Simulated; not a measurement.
## Equation of state of nickel, simple cubic

Method: DFT, PBEsol, plane waves (420 eV) with PAW, scalar-relativistic. (PAW data from PBE, frozen cores regenerated.)

The cell is scaled uniformly from the relaxed one, with fractional coordinates and shape fixed. Energies are extrapolated to zero smearing, pressures are those at the given smearing. Magnetic state: spin not included.

| V (Å³/atom) | E − E₀ (meV/atom) | P (GPa) |
| --- | --- | --- |
| 10.525 | 110.7 | 29.33 |
| 11.003 | 43.7 | 17.18 |
| 11.481 | 9.1 | 7.55 |
| 11.960 | 0.1 | -0.08 |
| 12.438 | 11.4 | -6.14 |
| 12.917 | 38.9 | -10.93 |
| 13.395 | 79.0 | -14.71 |

Problem. Fit a third-order Birch-Murnaghan equation.

Solution. V₀ = 11.91 Å³/atom, B₀ = 172 GPa, B₀′ = 4.8.

Time and hardware: 7 timed runs behind this (PBEsol equation of state) took 0.67 to 0.89 s of wall time each (median 0.69 s), on 2 threads of Arm Neoverse V2. The hosts were shared, and the program was a development build.
